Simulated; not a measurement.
Method: DFT PBE, scalar-relativistic, plane waves, PAW. All cells share a 420 eV cutoff and Γ-centred k meshes spaced at most about 0.3 Å⁻¹ (about 0.25 or finer for metals, 2π included). No spin polarisation.

These are static total energies at zero pressure.

Question: Order these relaxed structures of ZrTa₃N₄ by energy, lowest first, with the energy over the lowest of them.
A.

```
Zr Ta N
1.0
     1.58046    0.91248   10.23780
    -1.58046    0.91248   10.23780
     0.00000   -1.82496   10.23780
Zr Ta N
1 3 4
Cartesian
  0.0000 0.0000 0.0000
  0.0000 0.0000 23.0833
  0.0000 0.0000 15.3567
  0.0000 0.0000 7.6301
  0.0000 0.0000 11.6264
  0.0000 0.0000 3.8801
  0.0000 0.0000 19.0870
  0.0000 0.0000 26.8333
```

B.

```
Zr Ta N
1.0
     2.97724    0.00000    0.00000
    -1.48862    2.57837    0.00000
     0.00000    0.00000   11.74953
Zr Ta N
1 3 4
Direct
  0.00000 0.00000 0.00000
  0.00000 0.00000 0.50000
  0.00000 0.00000 0.74785
  0.00000 0.00000 0.25215
  0.66667 0.33333 0.62528
  0.33333 0.66667 0.37472
  0.66667 0.33333 0.86462
  0.33333 0.66667 0.13538
```

C.

```
Zr Ta N
1.0
     5.98846    0.00000    0.00000
    -2.99423    5.18616    0.00000
     0.00000    0.00000    2.90072
Zr Ta N
1 3 4
Direct
  0.00000 0.00000 0.00000
  0.49853 0.99705 0.00000
  0.00295 0.50147 0.00000
  0.49853 0.50147 0.00000
  0.17266 0.82734 0.50000
  0.65468 0.82734 0.50000
  0.66667 0.33333 0.50000
  0.17266 0.34532 0.50000
```

Answer: C (0 meV/atom), B (64 meV/atom), A (83 meV/atom). Forms: C P-6m2; B P-3m1; A R-3m. Counting N atoms around Ta and Zr (those within 1.25 times the shortest such distance or 1.15 times the sum of covalent radii): C has Zr 6, Ta 6; B has Zr 6, Ta 6; A has Zr 6, Ta 6. All come from invented guesses. The lowest form computed isn't among them: it has Zr and Ta ordered on tungsten carbide sites, space group P-6m2 (No. 187), 11.2 Å³/atom and lies 19 meV/atom below the best shown.

For metals, differences of a few meV/atom aren't resolved. These runs have no spin–orbit coupling, which can matter for Ta. A magnetic state wasn't ruled out in cells without spin, among them P-6m2, P-3m1, R-3m. Cells relaxed within their symmetry can be saddle points. Some types were kept out of the candidates beforehand, so the set may lack a known form.
